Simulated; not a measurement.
# CoCl2, rutile type: two electronic states of one cell

An SCF can end in more than one state. Here CoCl2, rutile type, a structure type of another compound, with these elements put in, is run from each state found earlier: which lies lowest, and what else changes?

Method: DFT, PBE, with U_eff = 5.33 eV on Co d, plane waves, PAW.

## Step 1: The structure

Symmetry: P4_2/mnm, No. 136, tetragonal system. The conventional cell has a = 5.735 Å, b = 5.735 Å, c = 3.770 Å, α = 90.00°, β = 90.00°, γ = 90.00°. Co (site symmetry mmm) is surrounded by 6 Cl at 2.47 Å. Around Cl (site symmetry m2m) lie 3 Co at 2.47 Å.

Symmetry-reduced, conventional setting; the input below types the cell that was run:

```cif
data_structure
_symmetry_space_group_name_H-M 'P4_2/mnm'
_symmetry_Int_Tables_number 136
_cell_length_a 5.7351
_cell_length_b 5.7351
_cell_length_c 3.7700
_cell_angle_alpha 90.000
_cell_angle_beta 90.000
_cell_angle_gamma 90.000
_cell_volume 124.00
loop_
_atom_site_label
_atom_site_type_symbol
_atom_site_symmetry_multiplicity
_atom_site_Wyckoff_symbol
_atom_site_fract_x
_atom_site_fract_y
_atom_site_fract_z
_atom_site_occupancy
Co1 Co 2 a 0.00000 0.00000 0.00000 1
Cl1 Cl 4 f 0.30400 0.30400 0.00000 1
```

The states: A, Co1 up, Co2 down (collinear spin); B, Co1 up, Co2 up (collinear spin). Each run reads its own saved solution as saved_state.

## Step 2: Run from state A

Input file input.yaml:

```yaml
crystal:
  lattice:
    - [5.73505977, 0.0, 0.0]
    - [0.0, 5.73505977, 0.0]
    - [0.0, 0.0, 3.76995115]
  atoms:
    - { symbol: Co, position: [0.0, 0.0, 0.0], spin: 3.0 }
    - { symbol: Co, position: [0.5, 0.5, 0.5], spin: -3.0 }
    - { symbol: Cl, position: [0.304, 0.304, 0.0] }
    - { symbol: Cl, position: [0.696, 0.696, 0.0] }
    - { symbol: Cl, position: [0.804, 0.196, 0.5] }
    - { symbol: Cl, position: [0.196, 0.804, 0.5] }
kpoints:
  mp_grid: { grid: [3, 3, 5], shift: [0.0, 0.0, 0.0] }
  band_path:
    path:
      - [0.0, 0.0, 0.0]
      - [0.0, 0.5, 0.0]
      - [0.5, 0.5, 0.0]
      - [0.0, 0.0, 0.0]
      - [0.0, 0.0, 0.5]
      - [0.0, 0.5, 0.5]
      - [0.5, 0.5, 0.5]
      - [0.0, 0.0, 0.5]
    npoints: 7
magnetization:
  spin_polarized: true
scf:
  occupations: { method: fermi_dirac }
  lower_state_search: "off"
  max_iter: 200
hamiltonian:
  pseudopotentials: { kind: paw }
  xc: pbe
  hubbard:
    projectors: all-electron-ortho-atomic
    sites: [{ species: Co, l: d, u_eff: 5.33 }]
basis:
  ecutwfc: 420
  fft_grid_basis: typed
output:
  forces: true
  stress: true
  eigenvalues: true
  bader: true
  populations: true
  elf: true
  write_potential: true
  volumetric_format: npy
  dos:
    e_range: [-12, 8]
    de: 0.05
    projected: { site_lists: { Cl: [Cl], Co: [Co] } }
checkpoint:
  read: saved_state
```

Standard output (excerpt; [...] marks lines left out):

```text
Warning: checkpoint.read: basis.xc_grid differs: saved 1, current 2 (points along each axis for each point of the dense box; where the key is left out runs that use forces, runs that use the stress, dielectric runs by a finite field, finite-displacement phonons, runs of [...]
Warning: RAYON_NUM_THREADS=1 ignored (pool sized by the plan → 1); use --threads N
Co: projections on atomic orbitals take those of the free atom [Ne] 3s2 3p6 3d7 4s2, of charge +0.00 (hamiltonian.pseudopotentials.projection_atoms); the dataset's partial waves leave at most 1.4e-6 of an orbital's norm unspanned inside its sphere
Cl: projections on atomic orbitals take those of the free atom [Ne] 3s2 3p5, of charge +0.00 (hamiltonian.pseudopotentials.projection_atoms); the dataset's partial waves leave at most 2.1e-7 of an orbital's norm unspanned inside its sphere
[...]
Pseudopotentials: kind: paw
Pseudopotential: Co, paw, valence charge 17, recommended cutoff 420 eV (normal), Co.paw
Pseudopotential: Cl, paw, valence charge 7, recommended cutoff 420 eV (normal), Cl.paw
Functional definition: PBE
[...]
Crystal: 6 atoms, lattice volume = 123.997 Å³
Basis set: ecut = 420 eV, 2433 PW (Γ), exchange–correlation on 80×80×54 points (8 copies of the dense FFT grid, shifted against one another)
Bands: 41, of which v1, the nominal top of the filled ones, is band 31 counted from 1 (30 counted from 0)
Symmetry: 8 space group operations
Space group: Cmmm (ITA 65), of the structure as read, at distance tolerance 5.0e-5 Å
[...]
Free energy (F): -14571.475516 eV
[...]
E sigma→0 (E₀):  -14571.475516 eV
Entropy (-TS):   -0.000000 eV (-0.000 meV/atom)
Fermi energy:    6.014342 eV
[...]
--- Forces (eV/Å), atoms counted from 1 ---
  atom   1  Co     0.00000000     0.00000000     0.00000000
  atom   2  Co    -0.00000000    -0.00000000    -0.00000000
  atom   3  Cl     0.02920260     0.02920260     0.00000000
  atom   4  Cl    -0.02920260    -0.02920260    -0.00000000
  atom   5  Cl     0.02920950    -0.02920950     0.00000000
  atom   6  Cl    -0.02920950     0.02920950    -0.00000000
[...]
--- Stress (GPa, compression-positive) ---
        1.953751      -0.000067       0.000000
       -0.000067       1.953751       0.000000
        0.000000       0.000000       0.612341
  P = ⅓ Tr σ = 1.5066 GPa (15.066 kbar)
--- Band table (eV; the first three rows and the last of 24) ---
[...]
Occupation matrices written to <dir>
--- Löwdin populations: 6 sites ---
  site symbol       q [e]    m [muB]
     0     Co     15.8127     2.7217
     1     Co     15.8127    -2.7217
     2     Cl      7.5195    -0.0357
     3     Cl      7.5195    -0.0357
     4     Cl      7.5195     0.0357
     5     Cl      7.5195     0.0357
  spilling = 0.004783 (of n_electrons = 62.000000)
--- Bader charges: 6 sites ---
  site symbol  charge [e]  shift [e]    m [muB]
     0     Co      1.2398     0.0055     2.7259
     1     Co      1.2398     0.0055    -2.7259
     2     Cl     -0.6199     0.0027    -0.0288
     3     Cl     -0.6199     0.0027    -0.0288
     4     Cl     -0.6199     0.0027     0.0288
     5     Cl     -0.6199     0.0027     0.0288
  estimated error of the sums over rays = 1.8e-4 e
```

Wall time 58 s (1 thread of an x86-64 CPU, shared host); peak memory 0.69 GiB.

## Step 3: State A: levels and charges

States per cell by energy window, from dos.tsv and pdos.tsv (tetrahedra; eV from the Fermi level):

```tsv
from	to	total	up	down	Cl p	Co s	Co d
-8.0	-7.0	6.01	3.00	3.00	0.61	0.03	5.30
-7.0	-6.0	3.78	1.89	1.89	0.91	0.11	2.73
-6.0	-5.0	4.31	2.15	2.15	2.03	0.32	1.88
-5.0	-4.0	5.95	2.98	2.98	3.23	0.17	2.45
-4.0	-3.0	6.40	3.20	3.20	5.17	0.07	1.03
-3.0	-2.0	8.52	4.25	4.25	7.56	0.04	0.81
-2.0	-1.0	3.03	1.52	1.52	2.80	0.00	0.21
-1.0	0.0	0.00	0.00	0.00	0.00	0.00	0.00
0.0	1.0	0.00	0.00	0.00	0.00	0.00	0.00
1.0	2.0	2.90	1.45	1.45	0.15	0.03	2.66
2.0	3.0	3.10	1.55	1.55	0.36	0.03	2.63
3.0	4.0	0.22	0.11	0.11	0.03	0.13	0.01
4.0	5.0	2.06	1.03	1.03	0.39	1.13	0.04
5.0	6.0	2.08	1.04	1.04	0.32	0.94	0.01
6.0	7.0	2.85	1.43	1.43	0.05	0.09	0.01
```

Gathered by element (positive charge: electrons given up): Löwdin charges also hold the electrons that the projection spills.

```tsv
element	atoms	Bader charge (e)	Bader volume (Å³)	Löwdin charge (e)	Bader moment, size (μB)
Co	2	+1.24	11.2	+1.19	2.73
Cl	4	-0.62	25.4	-0.52	0.03
```

Löwdin charges rest on a small set of atomic orbitals that misses 0.5 % of the electrons, so they need not add up to the cell's charge and can differ from Bader's even in sign.

Occupation eigenvalues of the Hubbard shells:

```tsv
atom	shell	spin	eigenvalues
Co1	d	up	1.00 1.00 1.00 1.00 1.00
Co1	d	down	0.03 0.12 0.12 0.99 0.99
Co2	d	up	0.03 0.12 0.12 0.99 0.99
Co2	d	down	1.00 1.00 1.00 1.00 1.00
```

The main site moments: Co1 up, Co2 down.

## Step 4: Run from state B

Edit input.yaml of step 2 so:

```diff
@@ -7,3 +7,3 @@
     - { symbol: Co, position: [0.0, 0.0, 0.0], spin: 3.0 }
-    - { symbol: Co, position: [0.5, 0.5, 0.5], spin: -3.0 }
+    - { symbol: Co, position: [0.5, 0.5, 0.5], spin: 3.0 }
     - { symbol: Cl, position: [0.304, 0.304, 0.0] }
@@ -14,13 +14,2 @@
   mp_grid: { grid: [3, 3, 5], shift: [0.0, 0.0, 0.0] }
-  band_path:
-    path:
-      - [0.0, 0.0, 0.0]
-      - [0.0, 0.5, 0.0]
-      - [0.5, 0.5, 0.0]
-      - [0.0, 0.0, 0.0]
-      - [0.0, 0.0, 0.5]
-      - [0.0, 0.5, 0.5]
-      - [0.5, 0.5, 0.5]
-      - [0.0, 0.0, 0.5]
-    npoints: 7
 magnetization:
```

Standard output (excerpt; [...] marks lines left out):

```text
Warning: checkpoint.read: basis.xc_grid differs: saved 1, current 2 (points along each axis for each point of the dense box; where the key is left out runs that use forces, runs that use the stress, dielectric runs by a finite field, finite-displacement phonons, runs of [...]
Warning: RAYON_NUM_THREADS=1 ignored (pool sized by the plan → 1); use --threads N
Co: projections on atomic orbitals take those of the free atom [Ne] 3s2 3p6 3d7 4s2, of charge +0.00 (hamiltonian.pseudopotentials.projection_atoms); the dataset's partial waves leave at most 1.4e-6 of an orbital's norm unspanned inside its sphere
Cl: projections on atomic orbitals take those of the free atom [Ne] 3s2 3p5, of charge +0.00 (hamiltonian.pseudopotentials.projection_atoms); the dataset's partial waves leave at most 2.1e-7 of an orbital's norm unspanned inside its sphere
[...]
[... 2 set-up lines as earlier in the session ...]
[...]
  atom   4  Cl    -0.02936143    -0.02936143    -0.00000000
  atom   5  Cl     0.02936143    -0.02936143    -0.00000000
  atom   6  Cl    -0.02936143     0.02936143     0.00000000
[...]
--- Stress (GPa, compression-positive) ---
        2.148791       0.000000       0.000000
        0.000000       2.148791       0.000000
        0.000000       0.000000       1.016975
  P = ⅓ Tr σ = 1.7715 GPa (17.715 kbar)
--- Band table (eV; the first three rows and the last of 18) ---
[...]
Occupation matrices written to <dir>
--- Löwdin populations: 6 sites ---
  site symbol       q [e]    m [muB]
     0     Co     15.8013     2.7465
     1     Co     15.8013     2.7465
     2     Cl      7.5246     0.1213
     3     Cl      7.5246     0.1213
     4     Cl      7.5246     0.1213
     5     Cl      7.5246     0.1213
  spilling = 0.004825 (of n_electrons = 62.000000)
--- Bader charges: 6 sites ---
  site symbol  charge [e]  shift [e]    m [muB]
     0     Co      1.2479     0.0055     2.7615
     1     Co      1.2479     0.0055     2.7615
     2     Cl     -0.6239     0.0027     0.1193
     3     Cl     -0.6239     0.0027     0.1193
     4     Cl     -0.6239     0.0027     0.1193
     5     Cl     -0.6239     0.0027     0.1193
  estimated error of the sums over rays = 1.8e-4 e
```

Run time: 45 s. Hardware: 1 thread of an x86-64 CPU, shared host; peak memory 0.48 GiB.

## Step 5: What state B looks like

States per cell by energy window, from dos.tsv and pdos.tsv (tetrahedra; eV from the Fermi level):

```tsv
from	to	total	up	down	Cl p	Co s	Co d
-8.0	-7.0	5.62	5.62	0.00	0.58	0.03	4.97
-7.0	-6.0	4.75	4.23	0.52	0.90	0.12	3.67
-6.0	-5.0	3.84	1.43	2.42	2.06	0.31	1.39
-5.0	-4.0	5.60	1.87	3.73	2.97	0.17	2.36
-4.0	-3.0	6.94	2.61	4.33	5.70	0.07	1.02
-3.0	-2.0	8.19	3.88	4.31	7.28	0.04	0.78
-2.0	-1.0	3.05	2.35	0.70	2.84	0.00	0.19
-1.0	0.0	0.00	0.00	0.00	0.00	0.00	0.00
0.0	1.0	0.00	0.00	0.00	0.00	0.00	0.00
1.0	2.0	3.50	0.00	3.50	0.14	0.02	3.26
2.0	3.0	2.51	0.01	2.50	0.34	0.03	2.07
3.0	4.0	0.30	0.27	0.03	0.05	0.18	0.00
4.0	5.0	2.13	1.30	0.82	0.39	1.19	0.02
5.0	6.0	1.93	0.69	1.24	0.30	0.84	0.02
6.0	7.0	2.84	1.59	1.25	0.05	0.10	0.01
```

By element, from the tables in the log (a charge is positive for electrons lost): Löwdin charges also hold the electrons that the projection spills.

```tsv
element	atoms	Bader charge (e)	Bader volume (Å³)	Löwdin charge (e)	Bader moment, size (μB)
Co	2	+1.25	11.2	+1.20	2.76
Cl	4	-0.62	25.4	-0.53	0.12
```

Löwdin charges rest on a small set of atomic orbitals that misses 0.5 % of the electrons, so they need not add up to the cell's charge and can differ from Bader's even in sign.

Eigenvalues of the corrected shells' occupation matrices:

```tsv
atom	shell	spin	eigenvalues
Co1	d	up	1.00 1.00 1.00 1.00 1.00
Co1	d	down	0.03 0.11 0.12 0.99 0.99
Co2	d	up	1.00 1.00 1.00 1.00 1.00
Co2	d	down	0.03 0.11 0.12 0.99 0.99
```

The main site moments: Co1 up, Co2 up.

## Step 6: Comparison

```tsv
state	free energy (meV/atom)	largest site moment (μB)	size of the net moment (μB/cell)	gap (eV)	pressure (GPa)	largest force (eV/Å)	SCF cycles
A	0.0	2.68	0.00	3.10	1.5	0.04	10
B	8.3	2.71	6.00	2.86	1.8	0.04	8
```

What this shows: State A wins by 8.3 meV per atom over B. Gaps that take in a band path and gaps read on the mesh alone aren't sampled alike. Every run converged, so convergence alone does not show that a state is the lowest.

Caveats: gaps of Fe, Co and Ni magnets can come out low on these datasets.
